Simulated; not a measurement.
# Sc started on a Hf site next to H started midway between two neighbours in monoclinic HfO2, 97 atoms, charge 0 (first site at 0.639, 0.521, 0.604 in fractions of the cell)

All numbers come from an electronic-structure code (PAW, plane waves, no spin–orbit coupling) at the single k point (¼, ¼, ¼) without its symmetry partners. The atoms were relaxed with PBEsol in a fixed cell; other functionals are single points on those atoms unless said otherwise. The valence top and gap of the host come from its small cell on a dense mesh, with the band extrema sought between the mesh points, lined up by the mean potential, PBEsol gap 3.97 eV, HSE06 gap 5.67 eV, r²SCAN gap 4.58 eV.

Relaxed structure:

```
Hf Sc O H
1.0
    10.19203    0.00000   -0.02812
     0.00000   10.35305    0.00000
    -1.73065    0.00000   10.39827
Hf Sc O H
31 1 64 1
Direct
  0.13917 0.02104 0.10539
  0.13638 0.02287 0.60462
  0.13920 0.52011 0.10571
  0.13816 0.52039 0.60517
  0.63863 0.02111 0.10490
  0.63781 0.02012 0.60482
  0.63942 0.52053 0.10332
  0.36222 0.27204 0.14684
  0.36307 0.27172 0.64657
  0.36182 0.77044 0.14782
  0.34998 0.77626 0.64788
  0.86213 0.27111 0.14698
  0.86223 0.26963 0.64724
  0.86229 0.77072 0.14620
  0.85965 0.76733 0.64509
  0.36405 0.47833 0.40010
  0.36230 0.47831 0.89606
  0.36149 0.97816 0.39663
  0.36197 0.97786 0.89765
  0.86157 0.47855 0.39696
  0.86092 0.47721 0.89555
  0.86152 0.97748 0.39707
  0.86258 0.97757 0.89619
  0.13901 0.22879 0.35494
  0.14019 0.22797 0.85567
  0.13825 0.72745 0.35485
  0.13681 0.72717 0.85687
  0.63947 0.22750 0.35491
  0.63942 0.22736 0.85500
  0.64099 0.72768 0.35398
  0.64109 0.72969 0.85408
  0.64777 0.50589 0.60482
  0.03611 0.16793 0.17142
  0.03611 0.16845 0.67224
  0.03610 0.66798 0.17110
  0.03577 0.66799 0.67166
  0.53504 0.16666 0.17224
  0.53544 0.16554 0.67296
  0.53448 0.66423 0.17343
  0.52957 0.67036 0.66075
  0.46580 0.41733 0.07776
  0.46626 0.41503 0.57900
  0.46584 0.91562 0.07897
  0.46246 0.91616 0.57916
  0.96446 0.41813 0.08039
  0.96486 0.41771 0.58088
  0.96449 0.91852 0.08052
  0.96318 0.91744 0.58062
  0.46846 0.33681 0.32792
  0.46552 0.33080 0.83031
  0.46669 0.83459 0.32806
  0.46374 0.83067 0.82727
  0.96493 0.33070 0.33015
  0.96708 0.33104 0.83086
  0.96423 0.83032 0.33022
  0.96264 0.82895 0.83074
  0.03457 0.08163 0.42146
  0.03673 0.08004 0.92120
  0.03648 0.57983 0.42090
  0.03556 0.57986 0.92172
  0.53413 0.08327 0.42268
  0.53572 0.08030 0.92214
  0.53034 0.59530 0.43260
  0.53582 0.58243 0.91761
  0.22481 0.37820 0.24140
  0.22485 0.37898 0.74103
  0.22374 0.87860 0.24165
  0.21959 0.88049 0.74257
  0.72390 0.37896 0.24026
  0.72764 0.37296 0.74352
  0.72437 0.87848 0.23967
  0.72224 0.87677 0.73938
  0.27739 0.12829 0.01159
  0.27550 0.12949 0.51080
  0.27653 0.62779 0.01152
  0.27521 0.63111 0.51221
  0.77674 0.12811 0.01098
  0.77604 0.12684 0.51123
  0.77634 0.62901 0.00987
  0.77896 0.62758 0.50778
  0.27723 0.12105 0.26113
  0.27680 0.11995 0.76135
  0.27660 0.62044 0.26203
  0.27565 0.62191 0.76157
  0.77645 0.12040 0.26116
  0.77700 0.11792 0.76067
  0.77679 0.62001 0.25892
  0.77382 0.61975 0.76067
  0.22381 0.37184 0.49065
  0.22465 0.37026 0.99135
  0.22069 0.87204 0.49129
  0.22390 0.86975 0.99192
  0.72636 0.36766 0.49013
  0.72392 0.37028 0.99096
  0.72229 0.86960 0.49018
  0.72363 0.86921 0.98935
  0.52563 0.67147 0.56299
```

Chemical potentials μ are those of reference phases of the elements at zero temperature by the same functional (the usual solids, diamond for C, grey Sn, and the molecules H2, N2, O2, F2, Cl2, Br2 and S8).

```csv
functional,E(defect) − E(host) − Σ nμ + q·E_VBM (eV),monopole (eV),alignment (eV),formation energy at E_F = VBM (eV),moment (μB),"wall time, shared host"
PBEsol,0.57,0.00,0.00,0.57,0 (no spin),29 s on NVIDIA GB300 (relaxation)
HSE06,0.73,0.00,0.00,0.73,0 (no spin),82 s on NVIDIA GB300
r²SCAN,0.86,0.00,0.00,0.86,0 (no spin),8.2 s on NVIDIA GB300
```

HSE06 one-electron levels near the gap (the ten most localised at most), from the host's valence top:

```tsv
level (eV)	spin	filling	atoms sharing it	element of the atom with most weight
-0.13	both	2.00	34.9	spread
-0.10	both	2.00	37.7	spread
5.93	both	0.00	56.3	spread
5.94	both	0.00	58.4	spread
```

r²SCAN one-electron levels near the gap (the ten most localised at most), from the host's valence top:

| level (eV) | spin | filling | atoms sharing it | element of the atom with most weight |
| --- | --- | --- | --- | --- |
| -0.12 | both | 2.00 | 35.6 | spread |
| -0.09 | both | 2.00 | 38.3 | spread |
| 4.80 | both | 0.00 | 56.6 | spread |
| 4.83 | both | 0.00 | 61.8 | spread |

All elements are taken at their own reference at once; growth conditions shift these energies, within the limits that competing phases set.

One k point and a cell of this size can leave errors of several tenths of an eV in such numbers.
